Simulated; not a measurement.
**What a trial cell of GeW relaxes into**

Computed with an electronic-structure code, DFT PBE, scalar-relativistic, plane waves, PAW. Cutoff 420 eV, Γ-centred k mesh, Gaussian smearing, no spin polarisation in the final step.

The start puts GeW on the tungsten carbide structure type (P-6m2, No. 187), with Ge in place of W, W in place of C, at a guessed volume.

```
Ge W
1.0
     3.30485    0.00000    0.00000
    -1.65243    2.86209    0.00000
     0.00000    0.00000    3.22338
Ge W
1 1
Direct
  0.00000 0.00000 0.00000
  0.66667 0.33333 0.50000
```

Cell and atoms relax at zero pressure; the relaxation can't lower the symmetry of the start. After a coarse first stage the cell is made exact in the group found at 0.06 Å.

The zero of energy is the elements' standard structures at the same level; no fitted shifts are applied.

(1) Which crystal results?

(2) What are its volume, energy, density and gap?

Answers

(1) It keeps P-6m2 (No. 187). The result has the tungsten carbide structure. Conventional cell: a = 3.212 Å, c = 3.609 Å. Ge is coordinated by 6 W at 2.59 Å; W is coordinated by 6 Ge at 2.59 Å.

```xyz
2
Lattice="3.2120 0.0000 0.0000 -1.6060 2.7816 0.0000 0.0000 0.0000 3.6089" Properties=species:S:1:pos:R:3 pbc="T T T"
Ge    0.0000    0.0000    0.0000
W     1.6060    0.9272    1.8044
```

(2) The volume per atom is 16.12 Å³ and the density is 13.21 g/cm³. The energy over the elements is 0.22 eV/atom. The gap on the 18×18×16 mesh is 0 eV (a metal).

The final run used a 18×18×16 mesh on its 2-atom cell and 0.10 eV smearing. For metals, differences of a few meV/atom aren't resolved. Spin–orbit coupling is left out. A later test with randomly moved atoms came back to it.

Cost: 5 runs of about 14 core-minutes in all, on Arm Neoverse N1 (shared hosts).